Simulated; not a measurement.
# Be2C: a single-point run

Wanted: a converged single-point run for Be2C, and a check of what comes out. The structure is shown as the input types it.

Computed with an electronic-structure code (density functional or hybrid calculation with the settings of its input, plane waves (as first typed), unless a step's input says otherwise).

3 further runs of the same task are left out: 3 that didn't finish.

**1. The starting structure**

Symmetry: Fm-3m, No. 225, cubic system. Conventional cell: a = 4.321 Å, b = 4.321 Å, c = 4.321 Å, α = 90.00°, β = 90.00°, γ = 90.00°. C (site symmetry m-3m) is surrounded by 8 Be at 1.87 Å. Be (site symmetry -43m) is surrounded by 4 C at 1.87 Å.

Coordinates:

```cif
data_structure
_symmetry_space_group_name_H-M 'P 1'
_symmetry_Int_Tables_number 1
_cell_length_a 3.0554
_cell_length_b 3.0554
_cell_length_c 3.0554
_cell_angle_alpha 60.000
_cell_angle_beta 60.000
_cell_angle_gamma 60.000
_cell_volume 20.17
loop_
_atom_site_label
_atom_site_type_symbol
_atom_site_fract_x
_atom_site_fract_y
_atom_site_fract_z
_atom_site_occupancy
C1 C 0.00000 0.00000 0.00000 1
Be1 Be 0.25000 0.25000 0.25000 1
Be2 Be 0.75000 0.75000 0.75000 1
```

**2. Input and run**

input.yaml

```yaml
crystal:
  lattice:
    - [0.0, 2.1604856281, 2.1604856281]
    - [2.1604856281, 0.0, 2.1604856281]
    - [2.1604856281, 2.1604856281, 0.0]
  atoms:
    - { symbol: C, position: [0.0, 0.0, 0.0] }
    - { symbol: Be, position: [0.25, 0.25, 0.25] }
    - { symbol: Be, position: [0.75, 0.75, 0.75] }
kpoints:
  mp_grid: { grid: [8, 8, 8] }
hamiltonian:
  xc: r2scan
scf:
  occupations: { method: fixed }
  n_extra_bands: 4
  convergence: { dr2_threshold: 1.0e-20 }
  max_iter: 92
output:
  forces: true
  stress: true
  eigenvalues: true
```

Launch:

```bash
> dft run input.yaml --threads 4 --pin off --max-ram 3686MiB --backend cpu --events-out ev --progress --plain --runs-dir out
```

**Question.** How will this run end, and is anything wrong with its input?

The program finished normally. That alone doesn't make the input a sound one.

The suspect setting: scf.convergence.dr2_threshold is 1.0e-20. The risk: threshold needlessly tight. Once met, so tight a threshold does no harm; it costs cycles.

To check: delete scf.convergence.dr2_threshold (the default then holds).

Of two timed runs behind this (inputs of 3 atoms), the shorter needed 2.8 s of wall time and the longer 3.9 s, on 4 threads (processor not recorded). Among them: r2SCAN single point, 2.8 s. The program was a development build.
